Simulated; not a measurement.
Level of theory: DFT PBE, scalar-relativistic, plane waves, PAW. All cells share a 420 eV cutoff and Γ-centred k meshes spaced at most about 0.3 Å⁻¹ (about 0.25 or finer for metals, 2π included). No spin polarisation.

The zero of energy is the elements' standard structures at the same level; no fitted shifts are applied.

Temperature and zero-point effects are left out. Only the structures computed here compete, so a lower one can exist. No dispersion correction is applied, so the spacing and binding between layers, chains or molecules are poorly described. An odd number of electrons in the primitive cell allows no gap without spin; a larger cell or a magnetic state could open one. The cell is a metal run without spin; a magnetic state may lie lower. The reference form of S is held partly by dispersion forces, which this level lacks.

A search for ScSiS4 gave 5 distinct relaxed structures. Coordination counts S atoms around Sc and Si (those within 1.25 times the shortest such distance or 1.15 times the sum of covalent radii, 1.27 where that leaves under three; a plus sign parts nearer from farther groups; the shortest distance is added where it exceeds 1.18 times the sum of covalent radii). Cells relaxed within their symmetry can be saddle points.

Question: Which structure of ScSiS4 came out lowest?

Answer: The one with space group P4mm (No. 99), reached from: random cell. It has a = 4.532 Å, c = 8.335 Å, 28.5 Å³/atom, no gap on the mesh. Sc is surrounded by 1 S at 2.36 Å and 4 S at 2.53 Å; Si is surrounded by 4 S at 2.48 Å; around S on a site of symmetry 4mm lie 1 S at 1.96 Å and 1 Sc at 2.36 Å; S on a second site of symmetry 4mm is surrounded by 1 S at 1.96 Å; 1 more site not described. Its energy over the elements is −0.41 eV/atom. A negative formation energy is needed for stability but isn't enough: competing phases decide. An observed structure of this formula, if there is one, may be missing.

```xyz
6
Lattice="4.5317 0.0000 0.0000 0.0000 4.5317 0.0000 0.0000 0.0000 8.3353" Properties=species:S:1:pos:R:3 pbc="T T T"
Sc    0.0000    0.0000    7.9521
Si    2.2658    2.2658    5.8261
S     0.0000    0.0000    1.9792
S     0.0000    0.0000    3.9380
S     2.2658    0.0000    6.8315
S     0.0000    2.2658    6.8315
```

Question: How much higher is the P4/mmm structure with 21.3 Å³/atom and coordination Sc 8, Si 8 from 2.6 Å (reached from: DyErC4 type (P4/mmm))?

Answer: 57 meV/atom. It has no gap on its mesh. It holds S–S pairs (shortest 2.12 Å).

Question: How much higher is the P6/mmm structure with 30.0 Å³/atom and coordination Sc 6+2, Si 2 (reached from: random cell)?

Answer: 160 meV/atom. It has no gap on its mesh.

Some candidate types were left out of the draw beforehand, so a known form may be missing.
